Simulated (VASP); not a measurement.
The system is SmS.

```
Sm S
1.0
     0.00000    3.29967    3.29967
     3.29967    0.00000    3.29967
     3.29967    3.29967    0.00000
Sm S
1 1
Direct
  0.00000 0.00000 0.00000
  0.25000 0.25000 0.25000
```

Measurements of this composition are mostly on another form, of space group No. 225.

* Program: VASP 6.6.1
* Task: relaxation of cell and atoms
* Functional: rev-vdW-DF2
* Potentials or basis: VASP PAW PBE potentials, release 64 (Sm, S)
* Cutoff: 600 eV
* k mesh: 5 × 5 × 5
* Occupations: fermi-dirac, width 0.05 eV
* Spin: collinear spin, ferromagnetic start
* Starting moments: [5.0, 0.0] μB

At the start: pressure -2.7 GPa; volume 35.93 Å³/atom.

Question: How do energy, volume and symmetry change on relaxing?

Answer: Over 3 steps the energy falls by 25.9 meV/atom and the volume is 33.01 Å³/atom (-8.1 %); space group F-43m (No. 216, to 0.05 Å); moment 6.00 μB per cell.

The path:
```csv
step,energy change (eV),largest force (eV/Å),pressure (GPa),volume (Å³)
1,0.0000,0.0000,-2.67,71.85
2,-0.0517,0.0000,0.12,65.81
3,-0.0518,0.0000,0.00,66.01
```

Final structure:
```
CELL_PARAMETERS angstrom
0.00000 3.20770 3.20770
3.20770 0.00000 3.20770
3.20770 3.20770 0.00000
ATOMIC_POSITIONS crystal
Sm 0.00000 0.00000 0.00000
S 0.25000 0.25000 0.25000
```

Caveat: the magnetic or orbital state may not be the lowest; the PAW data sets were made with another functional, which shifts forces and pressure a little; without U or exact exchange the f levels are misplaced, which can close gaps and shift moments and volumes.

Cost: the rev-vdW-DF2 cell relaxation behind this (2 atoms in its input) took 9.2 min of wall time on one MPI rank of Intel Xeon 6975P-C (Granite Rapids). Launch command: `mpirun -np 1 vasp_std > vasp.out`. The host was shared with other jobs.
